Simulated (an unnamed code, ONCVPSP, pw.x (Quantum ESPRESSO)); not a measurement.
## Equation-of-state test of one ONCV potential (calcium)

ONCVPSP 4.0.1.1 (patched build) input, shortened (lines: element, Z, core and valence counts, functional; n l f; lmax; l rc ep ncon nbas qcut; lloc lpopt rc5 dvloc0; l nproj debl; icmod fcfact rcfact), PBE, scalar-relativistic:

```
  Ca 20.00    4    2        4      upf
    1    0    2.00
    2    0    2.00
    2    1    6.00
    3    0    2.00
    3    1    6.00
    4    0    2.00
    3
    0    3.05    0.00    3    7    2.60
    1    1.65    0.00    5   10    9.10
    2    3.30    0.09    4    8    3.20
    3    3.00    0.29    4    9    4.10
    4    5    1.65    0.00
    0    2    2.30
    1    2    2.50
    2    2    1.30
    3    2    0.50
    3    3.00    1.05
```

In the d channel the program set the typed energies aside and used -0.072, 1.228 Ha.

Atomic tests: cutoffs needed: 14 Ha and 26 Ha (the cutoffs (Ha) at which the residual kinetic energy of the hardest occupied pseudo-wave falls to 1 and 0.1 mHa per electron); ghost test: no bound ghost flagged; GHOST(+) flagged for s at 12.2 eV; configuration tests: 2 of 4 tests not solved or not reliable.

Crystal test: fcc Ca in pw.x 7.5, no spin, 10³ k-points, Fermi–Dirac smearing 0.01 Ry, cutoffs 65/260 Ry. The reference is all-electron LAPW (unnamed code) with the same functional, mesh and smearing; V0 and B0 come from Birch–Murnaghan fits to the pressures at five volumes. Errors are pseudo minus all-electron; Δ is the rms difference of the E(V) curves that follow from these fits, minima aligned, over ±6 % about the mean V0. Mesh and smearing are coarse, so the numbers serve the comparison and aren't converged zero-temperature values; the lattice is a test structure that the element need not adopt.

```json
{"V (Å³/atom)": "40.158", "P all-electron (GPa)": "0.97", "P pseudo (GPa)": "0.39"}
{"V (Å³/atom)": "41.215", "P all-electron (GPa)": "0.45", "P pseudo (GPa)": "-0.05"}
{"V (Å³/atom)": "42.272", "P all-electron (GPa)": "-0.01", "P pseudo (GPa)": "-0.45"}
{"V (Å³/atom)": "43.329", "P all-electron (GPa)": "-0.42", "P pseudo (GPa)": "-0.82"}
{"V (Å³/atom)": "44.386", "P all-electron (GPa)": "-0.79", "P pseudo (GPa)": "-1.14"}
```

All-electron: a0 = 5.529 Å (V0 = 42.26 Å³/atom), B0 = 17.4 GPa.

Pseudopotential: mean pressure error (GPa): -0.46; a0 (Å): 5.477; a0 error (%): -0.94; B0 error (%): -5.0; Δ (meV/atom): 4.4. This is a poor potential for the solid. The generator flags a localised state at positive energy (s at 12 eV). Atomic configuration tests: 2 of 4 tests not solved or not reliable.

At the middle volume, how do free energy and pressure move when the wave cutoff is lowered (ecutrho kept at four times it)?

```json
{"cutoff (Ry)": "29", "shift of F (meV/atom)": "+93.3", "shift of P (GPa)": "-1.52"}
{"cutoff (Ry)": "39", "shift of F (meV/atom)": "+47.4", "shift of P (GPa)": "-0.05"}
{"cutoff (Ry)": "52", "shift of F (meV/atom)": "+16.4", "shift of P (GPa)": "-0.22"}
```

Input at the middle volume:

```
&control
  calculation='scf', prefix='x', pseudo_dir='./', outdir='./tmp', tstress=.true., disk_io='none'
/
&system
  ibrav=0, nat=1, ntyp=1, ecutwfc=65, ecutrho=260, nbnd=11,
  occupations='smearing', smearing='fd', degauss=0.01
/
&electrons
  conv_thr=1e-09, mixing_beta=0.4, electron_maxstep=70
/
ATOMIC_SPECIES
Ca 1.0 Ca.UPF
CELL_PARAMETERS angstrom
  0.00000000 2.76486714 2.76486714
  2.76486714 0.00000000 2.76486714
  2.76486714 2.76486714 0.00000000
ATOMIC_POSITIONS crystal
Ca 0.0000 0.0000 0.0000
K_POINTS automatic
10 10 10 0 0 0
```

```bash
pw.x < Ca.scf.in > Ca.scf.out
```

Lines of the output:

```
Message from routine setup:
     using ibrav=0 with symmetry is DISCOURAGED, use correct ibrav instead
     lattice parameter (alat)  =       7.3890  a.u.
     unit-cell volume          =     285.2656 (a.u.)^3
     number of electrons       =         8.00
     number of Kohn-Sham states=           11
     kinetic-energy cutoff     =      65.0000  Ry
     charge density cutoff     =     260.0000  Ry
     scf convergence threshold =      1.0E-09
     Exchange-correlation= PBE
     number of k points=    47  Fermi-Dirac smearing, width (Ry)=  0.0100
     iteration #  1     ecut=    65.00 Ry     beta= 0.40
     c_bands:  1 eigenvalues not converged
     c_bands:  1 eigenvalues not converged
     c_bands:  4 eigenvalues not converged
     total energy              =     -44.99047010 Ry
     estimated scf accuracy    <       0.00079047 Ry
     iteration #  2     ecut=    65.00 Ry     beta= 0.40
     total energy              =     -44.99064532 Ry
     estimated scf accuracy    <       0.00028526 Ry
     iteration #  3     ecut=    65.00 Ry     beta= 0.40
     total energy              =     -44.99066428 Ry
     estimated scf accuracy    <       0.00000406 Ry
     iteration #  4     ecut=    65.00 Ry     beta= 0.40
     total energy              =     -44.99066515 Ry
     estimated scf accuracy    <       0.00000018 Ry
     iteration #  5     ecut=    65.00 Ry     beta= 0.40
     total energy              =     -44.99066524 Ry
     estimated scf accuracy    <       0.00000008 Ry
     iteration #  6     ecut=    65.00 Ry     beta= 0.40
     the Fermi energy is     4.3703 ev
!    total energy              =     -44.99066525 Ry
     estimated scf accuracy    <          9.8E-10 Ry
     smearing contrib. (-TS)   =      -0.00555178 Ry
     The total energy is F=E-TS. E is the sum of the following terms:
     one-electron contribution =     -19.26689872 Ry
     hartree contribution      =      10.39292309 Ry
     xc contribution           =      -8.03074884 Ry
     ewald contribution        =     -28.08038899 Ry
     convergence has been achieved in   6 iterations
          total   stress  (Ry/bohr**3)                   (kbar)     P=       -4.54
     Message from routine punch:
     Nothing written, as per user request (disk_io='none')
```

The run at the middle volume (47 k-points, 6 iterations) took about 38 s on one core of a shared host (Neoverse-N1, 64 threads, 124 GiB, load 59).
